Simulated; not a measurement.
# Energy ranking of GaSbTe₄ structures

Method: DFT PBE, scalar-relativistic, plane waves, PAW. Settings: cutoff 420 eV, Γ-centred meshes spaced at most about 0.3 Å⁻¹, and about 0.25 Å⁻¹ or finer for metals (2π included), Gaussian smearing. No spin polarisation.

Formation energies are uncorrected and refer to the elements' standard structures at the same level.

All energies are static (0 K, no zero-point motion). Larger cells and other orderings weren't all tried, so the list isn't exhaustive. Spin–orbit coupling, which can matter for Sb and Te, is left out. The reference form of Te is held partly by dispersion forces, which this level lacks.

Invented guesses were relaxed alike, and ends that match in structure were merged. ΔE counts from the first row. Coordination counts Sb or Te atoms around Ga (for each partner element, those within 1.25 times its shortest distance or 1.15 times the sum of covalent radii, where it is the nearest in units of that sum or under 1.3; the shortest distance is added where it exceeds 1.18 times the sum of covalent radii). The ends were matched against large subsets of the Crystallography Open Database and the Materials Project, so a missing match doesn't prove that a structure is unreported.

```tsv
#	reached from	type and space group	atoms	Å³/atom	coordination	ΔE (meV/atom)	gap on mesh (eV)	in databases
1	TlBiF4 type (P4/mmm)	P4/mmm (No. 123)	6	33.5	Ga 8 from 3.3 Å	0	0.00	no match
2	CrIrO4 type (Cmmm)	Cmmm (No. 65)	6	34.0	Ga 6	13	0.00	no match
3	random cell	P4/mmm (No. 123)	6	35.9	Ga 4	128	0.00	no match
4	LaGaNi4 type (P-6m2)	P-6m2 (No. 187)	6	32.6	Ga 3 from 3.7 Å	242	0.00	no match
5	TmCdCu4 type (F-43m)	F-43m (No. 216)	6	30.6	Ga 12 from 3.7 Å	347	0.00	no match
6	random cell	P4/mmm (No. 123)	6	62.5	Ga 2	405	0.00	no match
```

The lowest: Space group P4/mmm (No. 123), tetragonal, a = 4.709 Å, c = 9.073 Å. Ga has 8 Te at 3.32 Å; Sb has 8 Te at 3.22 Å; Te has 2 Sb at 3.22 Å, 2 Ga at 3.32 Å and 4 Te at 3.33 Å. Its energy over the elements is +0.12 eV/atom. A positive value: parting into the elements would lower its energy. An observed structure of this formula, if there is one, may be missing.

```
Ga Sb Te
1.0
     4.70880    0.00000    0.00000
     0.00000    4.70880    0.00000
     0.00000    0.00000    9.07314
Ga Sb Te
1 1 4
Direct
  0.50000 0.50000 0.50000
  0.00000 0.00000 0.00000
  0.50000 0.00000 0.75786
  0.00000 0.50000 0.24214
  0.50000 0.00000 0.24214
  0.00000 0.50000 0.75786
```

The second: Space group Cmmm (No. 65), orthorhombic, a = 9.659 Å, b = 9.883 Å, c = 4.276 Å. Ga is surrounded by 6 Te at 2.80–2.85 Å; Sb is surrounded by 6 Te at 2.99–3.03 Å; Te on a site of symmetry 2mm has 2 Ga at 2.80 Å and 1 Sb at 3.03 Å; around Te on a site of symmetry m2m lie 1 Ga at 2.85 Å and 2 Sb at 2.99 Å. Counting Sb or Te atoms around Ga, the first has Ga 8 from 3.3 Å and the second has Ga 6. Cells relaxed within their symmetry can be saddle points. Some candidate types were left out of the draw beforehand, so a known form may be missing.
